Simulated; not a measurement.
An input (plane waves, PAW) for antiNiAs-structured LuSb that has something wrong with it:

```yaml
crystal:
  lattice:
    - [4.310231464903, 2.886745870453e-11, 0.0]
    - [-2.155115732477, 3.732769944783, 0.0]
    - [0.0, 0.0, 7.0440872334]
  atoms:
    - { symbol: Lu, position: [0.3333333333333, 0.6666666666667, 0.25] }
    - { symbol: Lu, position: [0.6666666666667, 0.3333333333333, 0.75] }
    - { symbol: Sb, position: [0.0, 0.0, 0.0] }
    - { symbol: Sb, position: [0.0, 0.0, 0.5] }
basis:
  ecutwfc: 420
  ecutrho_ratio: 4
kpoints:
  mp_grid: { grid: [8, 8, 6] }
hamiltonian:
  xc: pbe
scf:
  max_iter: 50
output:
  forces: true
  stress: true
```

Launched as:
```sh
dft run input.yaml --threads 2 --pin off --max-ram 2662MiB --backend cpu --events-out ev --progress --plain --runs-dir out
```

Question: What is wrong with it?

Answer: No occupation method. Against the sound input: scf.occupations: {"method": "gaussian", "width": 0.05} → null (the cap on iterations is only a precaution).

What the program printed:

```
Error: YAML parse error: `scf.occupations.method` is required: fixed only where the cell keeps a band gap throughout the run, explicit beside scf.occupations.values (under evaluate: without them), else a smearing such as fermi_dirac (scf.occupations.width is optional; its entry in the input reference gives the default)
```

The input was refused before any iteration. It ran for 0.02 s on 2 threads of Intel(R) Xeon(R) 6975P-C (Granite Rapids) (shared host), peak memory 0.027 GiB. The run before the change (PBE, 420 eV, 8×8×6 mesh) gave:

| run | P (GPa) | gap on the mesh (eV) | cell moment (μB) | largest force component (eV/Å) |
| --- | --- | --- | --- | --- |
| sound | 0.0 | metal | – | 0.000 |

This is a trial structure: such lanthanide and actinide compounds mostly take the rock-salt structure.
